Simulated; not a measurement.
**zincblende-structured TmN**

The computed numbers are results of PBE, scalar-relativistic (collinear spin) in a plane-wave PAW code at 420 eV, Γ-centred 12×12×12 mesh, 0.05 eV Gaussian smearing; PAW files: the program's generated set soft_2.

```yaml
crystal:
  lattice:
    - [0.00000, 2.59188, 2.59188]
    - [2.59188, 0.00000, 2.59188]
    - [2.59188, 2.59188, 0.00000]
  atoms:
    - { symbol: Tm, position: [0.00000, 0.00000, 0.00000] }
    - { symbol: N, position: [0.25000, 0.25000, 0.25000] }
```

This is a trial structure; measured cells of the compound in the Crystallography Open Database are in space group Fm-3m (rock salt).

Magnetic state: ferromagnetic, site spin moments Tm 1.76; N 0.20 μB.

The cell is relaxed to zero pressure at this level.

Path: Γ–X–U | K–Γ–L–W–X, with Γ = (0.000, 0.000, 0.000), X = (-0.500, -0.500, 0.000), U = (-0.375, -0.375, 0.250), K = (-0.375, 0.000, 0.375), L = (0.000, 0.000, 0.500), W = (-0.500, -0.250, 0.250) in reciprocal vectors of the calculation's cell.

Q: Is it a metal or an insulator, and if it has a gap, where are the band edges on this path?

A: A metal: bands cross the Fermi level.

Bands as a text map, energy in eV from the Fermi level (dashes), each leg drawn with the same width, + spin up, o spin down, # both:
```
  5.57 | #  o#o         o#+++#   +###+   #o             
  5.14 |    + +#########++o o             +#o      oo###
  4.71 |  #               +#+        oooo   +######++   
  4.29 |   #              o#        #++++#              
  3.86 |                  + o      #      #             
  3.43 |   #             o  +     o        o            
  3.00 |  # #            +        +        +o           
  2.57 |     #          #    #   #          +o          
  2.14 |o#    ##########      #oo            +##########
  1.71 |+                      ++                       
  1.29 |                                                
  0.86 |                                                
  0.43 |     ooooooooooooo                  oooooooooooo
  0.00 |oooooooooooooooooooooooooooooooooooooooooooooooo
 -0.43 |oooooo######ooooooooooooooooooooooooo###########
 -0.86 |  oo##oooooo######oooo    ooooooooo##oooo####ooo
 -1.29 |##++oo     oooooo#++++####++++++++###++++  oo   
 -1.71 |+++#++++++++++++#####++++++#########+++++##+++++
 -2.14 |###++++++++++++++#++#######+++###########+++++++
 -2.57 |++#+++++++++++###+####++++####+++++++++++#++++++
 -3.00 |  +#o      oo#+++ +++     +++        +++++#oo   
 -3.43 |    +######++                              ++###
 -3.86 |                                                
 -4.29 |                                                
 -4.71 |                                                
 -5.14 |                                                
 -5.57 |                                                
 -6.00 |                                                
        Γ      X      UK       Γ       L       W       X
```

Formal charges Tm³⁺, N³⁻ leave Tm³⁺ with an open 4f¹² shell. Nothing in this functional splits the part-filled shell enough, so f states lie at the Fermi level.

Semilocal functionals without a Hubbard U often give a metal, as here, for f-electron compounds that are insulators. No spin–orbit coupling, a notable omission for heavy elements. The run wasn't fully tested for a lower electronic state. Site moments are of spin, integrated over atomic spheres.

A lower state of the open shells can't be excluded, and forces and pressures are less sure for it.

The run behind this (2 atoms in its input, 2 SCF iterations) took 30 s on 2 threads of Arm Neoverse V2, with a peak memory of 0.44 GiB. Command: `dft run input.yaml --threads 2 --pin off --max-ram 2662MiB --backend cpu --events-out ev --progress --plain --runs-dir out`. The host was shared, and the program was a development build.
